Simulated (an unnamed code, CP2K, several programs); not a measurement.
Energy against volume for Sr2SeO, ordered on the rocksalt lattice (R-3m) with 4 atoms a cell, at fixed shape and fractional coordinates, computed by several methods (PBE and r2SCAN, where shown, with plane waves in the unnamed code); the cell shown is that of r2SCAN. With free coordinates or axes held, a curve is too stiff, and on another method's shape its minimum isn't the method's own volume. The symmetry is R-3m (No. 166, trigonal); a = 4.012 Å, c = 20.077 Å in the conventional setting, 23.33 Å³ an atom. O is surrounded by 6 Sr at 2.71 Å; Se is surrounded by 6 Sr at 3.02 Å; Sr is surrounded by 3 O at 2.71 Å and 3 Se at 3.02 Å. All values are calculated for a non-magnetic cell, which may be hypothetical. Energies count from each curve's lowest point; fits are third-order Birch-Murnaghan.

```yaml
crystal:
  lattice:
    - [2.00614, 1.15824, 6.69244]
    - [-2.00614, 1.15824, 6.69244]
    - [0.00000, -2.31649, 6.69244]
  atoms:
    - { symbol: O, position: [0.00000, 0.00000, 0.00000] }
    - { symbol: Se, position: [0.50000, 0.50000, 0.50000] }
    - { symbol: Sr, position: [0.26341, 0.26341, 0.26341] }
    - { symbol: Sr, position: [0.73659, 0.73659, 0.73659] }
```

light PBE (260 eV, its own mesh), on the shape of the cell shown:
```tsv
V (Å³/atom)	E (meV/atom)
21.460	37.51
22.393	15.67
23.326	0.00
24.259	3.34
25.192	11.69
26.125	40.85
```
The points scatter about a smooth fit, as a low cutoff and a light mesh can make them, so no fit is quoted.

**Question.** r2SCAN, on the shape of its own relaxed cell, gives
```csv
V (Å³/atom),E (meV/atom)
21.926,18.10
22.626,4.27
23.326,0.00
24.026,3.87
24.725,14.67
```
What equilibrium volume and bulk modulus follow?

**Answer.** V₀ = 23.32 Å³ an atom and B₀ = 62 GPa.

PBE/SZV (CP2K), on the shape of the cell shown:
```csv
V (Å³/atom),E (meV/atom)
20.527,504.15
21.926,295.16
23.326,152.51
24.725,58.39
26.125,0.00
```
The lowest point is an end point, so the minimum isn't bracketed.

PBE/DZVP (CP2K), on the shape of the cell shown:
```tsv
V (Å³/atom)	E (meV/atom)
20.527	109.01
21.926	31.42
23.326	0.00
24.725	2.40
26.125	29.27
```
V₀ = 23.90 Å³ an atom and B₀ = 57 GPa.

**Question.** PBE, on the shape of its own relaxed cell, gives
```tsv
V (Å³/atom)	E (meV/atom)
22.297	16.66
23.009	3.91
23.720	0.00
24.432	3.63
25.143	13.67
```
What equilibrium volume and bulk modulus follow?

**Answer.** V₀ = 23.71 Å³ an atom and B₀ = 56 GPa.

Wall time of the runs with 4 atoms in the input, where recorded: PBE single point in the unnamed code (11 runs), 0.62 to 2.1 s each; r2SCAN single point in the unnamed code (5 runs), 5.5 to 6.5 s each. They ran on 2 threads of Arm Neoverse V2. Each time covers all that its run computed. The hosts were shared, so the times are rough. The unnamed code was a development build.
